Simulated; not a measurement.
# EuCl2: a bulk modulus from differences

The cell was found from a structure generator's guess, not taken from experiment.

Computed with DFT PBE, scalar-relativistic, plane waves, PAW. Settings of the last relaxation (3-atom cell): 420 eV, 8×8×8 k points, Gaussian smearing of 0.02 eV, collinear spin.

```xyz
3
Lattice="0.0000 3.4954 3.4954 3.4954 0.0000 3.4954 3.4954 3.4954 0.0000" Properties=species:S:1:pos:R:3 pbc="T T T"
Eu    3.4954    3.4954    3.4954
Cl    1.7477    1.7477    1.7477
Cl    5.2432    5.2432    5.2432
```

The cell was set to several volumes, with shape and atoms relaxed at each where symmetry leaves them free. Pressure is positive in compression, and energies count from the lowest row.

| row | V (Å³/atom) | P (GPa) | ΔE (meV/atom) | gap on mesh (eV) | largest moment (μB) |
| --- | --- | --- | --- | --- | --- |
| 1 | 25.055 | 5.83 | 55.5 | 0.80 | 6.84 |
| 2 | 25.909 | 4.00 | 29.4 | 0.89 | 6.85 |
| 3 | 26.763 | ? | ? | ? | ? |
| 4 | 27.617 | 1.12 | 2.9 | 1.08 | 6.87 |
| 5 | 28.472 | 0.00 | 0.0 | 1.17 | 6.88 |
| 6 | 29.326 | -0.95 | 2.6 | 1.16 | 6.89 |
| 7 | 30.180 | -1.76 | 9.9 | 1.13 | 6.90 |
| 8 | 31.319 | -2.65 | 25.7 | 1.10 | 6.91 |

**Question.** Find B = −V·ΔP/ΔV from rows 4 and 6 and from rows 1 and 2, and from the two its slope B′ and its value B0 at zero pressure.

**Answer.** Rows 4 and 6 give −(27.617 + 29.326)/2 × (-0.95 − (1.12))/(29.326 − 27.617) = 34.5 GPa at a mean pressure of 0.09 GPa. Rows 1 and 2 give −(25.055 + 25.909)/2 × (4.00 − (5.83))/(25.909 − 25.055) = 54.6 GPa at a mean pressure of 4.92 GPa. So B′ = (54.6 − 34.5)/(4.92 − (0.09)) = 4.16 and B0 = 34.5 − 4.16 × (0.09) = 34.1 GPa. A third-order Birch–Murnaghan fit to all the energies gives B0 = 34.4 GPa and B′ = 4.4.

**Question.** Estimate the pressure and energy of row 3.

**Answer.** From row 5, V0 = 28.472 × (1 + (0.00)/34.1) = 28.472 Å³/atom. Murnaghan's form P = (B0/B′)·[(V0/V)^B′ − 1] gives (34.1/4.16) × [(28.472/26.763)^4.16 − 1] = 2.41 GPa; the computed pressure is 2.44 GPa, so the estimate is off by -0.03 GPa. The work of compression from row 4, with the mean of the two pressures, gives ΔE = 2.9 + (2.41 + 1.12)/2 × (27.617 − 26.763)/160.2 × 1000 = 12.3 meV/atom (1 eV/Å³ = 160.2 GPa); the computed value is 12.3 meV/atom. Its largest moment is 6.86 μB.

**Question.** Fit the gap against pressure through the other rows and estimate it at the computed pressure of row 3.

**Answer.** Over the 7 rows the mean pressure is 0.7986 GPa and the mean gap is 1.047 eV. The sums of products of deviations are S_xx = 57.8 and S_xy = -2.426, so the slope is -2.426/57.8 = -0.04197 (r = -0.90, rms misfit 0.06 eV). At 2.44 GPa the line gives 1.047 + (-0.04197) × (2.44 − 0.7986) = 0.98 eV. The computed value is 0.99 eV, so the line is off by -0.01 eV, no more than the largest miss among the fitted rows (0.09 eV). The rows follow a line poorly: the gap bends, or the lowest transition changes along the series.

Kohn–Sham gaps at this level usually fall short of measured ones. The 4f shell of Eu is treated without a Hubbard U, which places its levels poorly. Another magnetic order may lie lower. All volumes keep the k mesh of the relaxed cell. Symmetry constrained the relaxation, so the result can be a saddle point.

Wall-clock times with 3 atoms in the input, where recorded: PBE single point (7 runs), 11 to 14 s each; PBE cell relaxation, 21 s. They ran on one thread of Arm Neoverse V1. Launch command: `dft run input.yaml --threads 1 --pin off --max-ram 2048MiB --backend cpu --events-out ev --progress --plain --runs-dir out`. Each time covers all that its run computed. The hosts were shared with other jobs. The program was a development build.
